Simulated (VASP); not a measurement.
# ZrB₂: relaxation with set parts of the cell free, by free to move

ZrB₂, P1 (no. 1), 3 atoms in the cell. PBE with D3(BJ), constrained relaxation; PAW potentials Zr_sv, B (PBE set).

| Free to move | Volume (Å³/atom) | Pressure in a fresh run at the final cell (GPa) | Pressure printed at the end of the relaxation (GPa) | Ionic steps, all stages | Electronic steps, all stages |
|---|---|---|---|---|---|
| atoms | 10.415 | -8.74 | -8.74 | 6 | 49 |
| atoms, shape and volume | 10.031 | 0.00 | -0.02 | 9 | 75 |
| atoms and shape at fixed volume | 10.415 | -8.71 | -8.71 | 8 | 59 |
| shape alone | 10.415 | -8.37 | -8.38 | 9 | 58 |
| shape and volume | 10.044 | 0.04 | 0.06 | 9 | 68 |
| volume alone | 10.044 | 0.04 | 0.03 | 7 | 62 |
| atoms and volume | 10.034 | -0.07 | -0.07 | 8 | 71 |
| atoms and the z components of the lattice | 10.223 | -4.80 | -4.80 | 9 | 64 |
| atoms and the x and y components of the lattice | 10.100 | -1.48 | -1.48 | 8 | 70 |
| atoms and the y and z components of the lattice | 10.102 | -1.82 | -1.82 | 8 | 69 |

Limits: the start was distorted on purpose (random strain, atoms moved at random), so the space group given is the start's and not the crystal's.

## Input of the first row

INCAR.step1:
```
SYSTEM = ZrB2
  PREC = Accurate
  ENCUT = 450
  EDIFF = 1E-6
  ISMEAR = 1
  SIGMA = 0.1
  LREAL = .FALSE.
  LASPH = .TRUE.
  NELM = 100
  ALGO = Normal
  LWAVE = .FALSE.
  LCHARG = .FALSE.
  GGA = PE
  IVDW = 12
  IBRION = 2
  NSW = 80
  ISIF = 2
  EDIFFG = -0.01
  POTIM = 0.5
  ISYM = 0
  KPAR = 8
```

INCAR.step3, as INCAR.step1 but for:
```
- IBRION = 2
- NSW = 80
- EDIFFG = -0.01
- POTIM = 0.5
+ NSW = 0
```

KPOINTS:
```
k-points
0
Gamma
  9 9 7
```

POSCAR.step1:
```
ZrB2
1.0
    3.1809550000     -0.0076320000     -0.0032730000
   -1.5970870000      2.7739710000      0.0157410000
   -0.0036480000      0.0181510000      3.5458800000
Zr B
1 2
Direct
    0.0127330000      0.0008790000     -0.0006540000
    0.6560820000      0.3356210000      0.5008620000
    0.3311850000      0.6635000000      0.4997920000
```

POSCAR.step3:
```
ZrB2
1.0
    3.1809550000     -0.0076320000     -0.0032730000
   -1.5970870000      2.7739710000      0.0157410000
   -0.0036480000      0.0181510000      3.5458800000
Zr B
1 2
Direct
    0.9999330913      0.9999366740      0.9999863222
    0.6668795995      0.3335135038      0.5001058597
    0.3331873092      0.6665498223      0.4999078181
```

Commands (each step's output is kept before the next begins):
```
cat potpaw_PBE.64/Zr_sv/POTCAR potpaw_PBE.64/B/POTCAR > POTCAR
cp INCAR.step1 INCAR
cp POSCAR.step1 POSCAR
mpirun -np 8 vasp_std > vasp.out
cp CONTCAR POSCAR
mpirun -np 8 vasp_std > vasp.out
# POSCAR: the CONTCAR of the step before
cp INCAR.step3 INCAR
cp POSCAR.step3 POSCAR
mpirun -np 8 vasp_std > vasp.out
```

Changes of the last row against the first:
```
(steps 1 and 2)
- ISIF = 2
+ ISIF = 3
+ LATTICE_CONSTRAINTS = .FALSE. .TRUE. .TRUE.
```

VASP 6.6.1 took 118 s on 8 cores (AMD EPYC 7R43 (Zen 3)), a shared host.
